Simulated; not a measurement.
## TlWS3: rattling a relaxed structure

Level of theory: DFT PBE, scalar-relativistic, plane waves, PAW. Cutoff 420 eV; k points 8×8×8 on the computed 5-atom cell (Γ-centred); Gaussian smearing, width 0.10 eV; no spin polarisation.

The cell below (5 atoms, Pm-3m (No. 221)) is relaxed within its symmetry. It is a trial structure, and others of TlWS3 can lie lower.

```
CELL_PARAMETERS angstrom
4.77382 0.00000 0.00000
0.00000 4.77382 0.00000
0.00000 0.00000 4.77382
ATOMIC_POSITIONS crystal
Tl 0.00000 0.00000 0.00000
W 0.50000 0.50000 0.50000
S 0.00000 0.50000 0.50000
S 0.50000 0.00000 0.50000
S 0.50000 0.50000 0.00000
```

For the test it was strained at random by about 1.5 %, the atoms were moved at random (σ = 0.15 Å), and all was relaxed without symmetry on a coarse k mesh of 6×6×6 with 0.1 eV smearing. The unmoved cell, run with the same settings, is the reference; its energy there differs by 9 meV/atom from that of the cell above, which cancels only where start and end are alike, and differences of a few meV/atom aren't resolved.

Spin–orbit coupling is left out.

(1) What happens?

## Answers

(1) It returns to Pm-3m (No. 221) at a loose tolerance of 0.1 Å (at 0.01 Å Amm2 (No. 38), so small displacements are left), within 1 meV/atom of the reference. So it is a local minimum, stable against the distortions that fit this cell and this draw; softer or longer ones aren't excluded.

Cost: 3 runs of about 8.4 core-minutes in all, on Arm Neoverse N1 (shared hosts).